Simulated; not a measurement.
A relaxed cell of MgCd5Te6 is given with its symmetry left out. The cell was found from a structure generator's guess, not taken from experiment.

Computed with DFT PBE, scalar-relativistic, plane waves, PAW. Cutoff 420 eV, Γ-centred mesh, Gaussian smearing, no spin polarisation.

```cif
data_structure
_symmetry_space_group_name_H-M 'P 1'
_symmetry_Int_Tables_number 1
_cell_length_a 4.3247
_cell_length_b 4.3247
_cell_length_c 21.2568
_cell_angle_alpha 90.000
_cell_angle_beta 90.000
_cell_angle_gamma 120.000
_cell_volume 344.30
loop_
_atom_site_label
_atom_site_type_symbol
_atom_site_fract_x
_atom_site_fract_y
_atom_site_fract_z
_atom_site_occupancy
Mg1 Mg 0.00000 0.00000 0.50000 1
Cd1 Cd 0.00000 0.00000 0.00000 1
Cd2 Cd 0.00000 0.00000 0.33654 1
Cd3 Cd 0.00000 0.00000 0.66346 1
Cd4 Cd 0.00000 0.00000 0.83150 1
Cd5 Cd 0.00000 0.00000 0.16850 1
Te1 Te 0.33333 0.66667 0.91583 1
Te2 Te 0.33333 0.66667 0.25256 1
Te3 Te 0.33333 0.66667 0.57904 1
Te4 Te 0.66667 0.33333 0.08417 1
Te5 Te 0.66667 0.33333 0.42096 1
Te6 Te 0.66667 0.33333 0.74744 1
```

Formation energies are uncorrected and refer to the elements' standard structures at the same level.

Question: What space group does it have?

Answer: P-3m1 (No. 164), with Mg and Cd ordered on nickel arsenide sites. Conventional cell: a = 4.325 Å, c = 21.257 Å. Mg is surrounded by 6 Te at 3.01 Å and 2 Cd at 3.47 Å; Cd on a site of symmetry -3m is surrounded by 6 Te at 3.07 Å and 2 Cd at 3.58 Å; Cd on a site of symmetry 3m has 6 Te at 3.07 Å, 1 Mg at 3.47 Å and 1 Cd at 3.57 Å; Te on its first site is surrounded by 6 Cd at 3.07 Å; 3 more sites not described.

Question: How far does it lie from the elements in energy?

Answer: −0.35 eV/atom.

Question: Is it a metal?

Answer: Yes, bands cross the Fermi level on the 12×12×2 mesh.

The last run used a 12×12×2 mesh (in the run's order of axes) for its 12-atom cell and Gaussian smearing of 0.10 eV. Spin–orbit coupling, which can matter for Te, is left out. The reference form of Te is held partly by dispersion forces, which this level lacks. A structure relaxed within its symmetry needn't be a true minimum. Another cell of MgCd5Te6 relaxed alike, in P-4m2, lies 180 meV/atom lower, so this cell isn't the stable form at this level.

Wall time of the runs with 12 atoms in the input, where recorded: PBE single point, 13 s; PBE cell relaxation (2 runs), 3.7 to 4.6 min each. They ran on one thread of Intel Xeon 6975P-C (Granite Rapids). Launch command: `dft run input.yaml --threads 1 --pin off --max-ram 2560MiB --backend cpu --events-out ev --progress --plain --runs-dir out`. This isn't a like-for-like benchmark. The hosts were shared with other jobs. The program was a development build.
